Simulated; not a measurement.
Theory: DFT PBE, scalar-relativistic, plane waves, PAW. All cells share a 420 eV cutoff and Γ-centred k meshes spaced at most about 0.3 Å⁻¹ (2π included). No spin polarisation.

All energies are static (0 K, no zero-point motion).

Two relaxed structures of HfZrS4:

A.

```yaml
crystal:
  lattice:
    - [6.35224, 0.00000, 0.00000]
    - [0.00000, 3.66868, 0.00000]
    - [-0.00250, 0.00000, 6.78709]
  atoms:
    - { symbol: Zr, position: [0.50000, 0.50000, 0.00000] }
    - { symbol: Hf, position: [0.00000, 0.00000, 0.00000] }
    - { symbol: S, position: [0.16449, 0.50000, 0.21305] }
    - { symbol: S, position: [0.66902, 0.00000, 0.21351] }
    - { symbol: S, position: [0.33098, 0.00000, 0.78650] }
    - { symbol: S, position: [0.83551, 0.50000, 0.78695] }
```

B.

```yaml
crystal:
  lattice:
    - [3.66817, 0.00000, 0.00000]
    - [-1.83408, 3.17673, 0.00000]
    - [0.00000, 0.00000, 13.58935]
  atoms:
    - { symbol: Zr, position: [0.00000, 0.00000, 0.00000] }
    - { symbol: Hf, position: [0.00000, 0.00000, 0.50000] }
    - { symbol: S, position: [0.66667, 0.33333, 0.39410] }
    - { symbol: S, position: [0.66667, 0.33333, 0.89283] }
    - { symbol: S, position: [0.33333, 0.66667, 0.10717] }
    - { symbol: S, position: [0.33333, 0.66667, 0.60590] }
```

Question: Which arrangement of the elements on these sites is preferred, and by what margin?

Answer: They are level within the accuracy (under 1 meV/atom apart). The two share one framework of sites and differ in which element sits where. A has Zr and Hf ordered on cadmium iodide sites, space group P2/m (No. 10), 26.4 Å³/atom and a gap of 1.14 eV on its mesh; B has Zr and Hf ordered on cadmium iodide sites, space group P-3m1 (No. 164), 26.4 Å³/atom and a gap of 1.13 eV. Counting S atoms around Hf and Zr (those within 1.25 times the shortest such distance or 1.15 times the sum of covalent radii, 1.27 where that leaves under three), A and B both have Hf 6, Zr 6. In A, Zr is surrounded by 6 S at 2.57–2.58 Å, 4 Hf at 3.67 Å and 2 Zr at 3.67 Å; Hf has 6 S at 2.55–2.56 Å, 4 Zr at 3.67 Å and 2 Hf at 3.67 Å; S on its first site is surrounded by 2 Hf at 2.56 Å and 1 Zr at 2.58 Å; 1 more site not described. In B, Zr is surrounded by 6 S at 2.57 Å; Hf is surrounded by 6 S at 2.56 Å; S on its first site is surrounded by 3 Hf at 2.56 Å; 1 more site not described. Both come from invented guesses. Checks on B: no imaginary mode on a 2×2×1 q mesh.

No dispersion correction is applied, so the spacing and binding between layers, chains or molecules are poorly described (P2/m, P-3m1), and this can change margins and order among such cells. These runs have no spin–orbit coupling, which can matter for Hf. Kohn–Sham gaps at this level usually fall short of measured ones. Cells relaxed within their symmetry can be saddle points.
